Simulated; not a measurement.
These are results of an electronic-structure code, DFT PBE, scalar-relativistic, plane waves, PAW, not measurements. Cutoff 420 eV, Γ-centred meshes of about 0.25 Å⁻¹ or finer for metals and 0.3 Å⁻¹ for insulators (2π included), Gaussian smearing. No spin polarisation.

A search over trial structures of TaAl₅B gave this relaxed cell.

```cif
data_structure
_symmetry_space_group_name_H-M 'P-3m1'
_symmetry_Int_Tables_number 164
_cell_length_a 2.9729
_cell_length_b 2.9729
_cell_length_c 28.3461
_cell_angle_alpha 90.000
_cell_angle_beta 90.000
_cell_angle_gamma 120.000
_cell_volume 216.96
loop_
_atom_site_label
_atom_site_type_symbol
_atom_site_symmetry_multiplicity
_atom_site_Wyckoff_symbol
_atom_site_fract_x
_atom_site_fract_y
_atom_site_fract_z
_atom_site_occupancy
Ta1 Ta 2 c 0.00000 0.00000 0.43951 1
Al1 Al 2 d 0.66667 0.33333 0.27945 1
Al2 Al 2 c 0.00000 0.00000 0.20078 1
Al3 Al 2 d 0.33333 0.66667 0.12049 1
Al4 Al 2 d 0.66667 0.33333 0.04042 1
Al5 Al 2 d 0.66667 0.33333 0.64003 1
B1 B 2 d 0.33333 0.66667 0.50009 1
```

Q: Is this structure dynamically stable?

A: As far as tested, yes. The phonons at Γ show no imaginary mode. (Phonon run: 12×12×2 k mesh, Gaussian smearing of 0.10 eV.) After random moves of the atoms it relaxes back. Other q points weren't tested. The optical modes at Γ run from 31 to 966 cm⁻¹. Ta is surrounded by 6 B at 2.42–2.43 Å, 3 Al at 2.83 Å, 6 Ta at 2.97 Å and 1 Ta at 3.43 Å; Al on its first site has 12 Al at 2.81–2.97 Å; around Al on its second site lie 12 Al at 2.81–2.97 Å; B has 3 B at 1.72 Å and 6 Ta at 2.42–2.43 Å; 3 more sites not described.

Spin–orbit coupling, which can matter for Ta, is left out. Phonons of metals hang on the k mesh and the smearing.

Wall-clock times, where recorded: PBE cell relaxation (14 atoms), 85 s on one thread; PBE phonon run, 5.4 min on 3 threads. They ran on Intel Xeon Platinum 8488C (Sapphire Rapids). Launch command of the longer: `dft run input.yaml --threads 3 --pin off --max-ram 7680MiB --backend cpu --events-out ev --progress --plain --runs-dir out`. Each time covers all that its run computed. The hosts were shared, so the times are rough. The program was a development build.
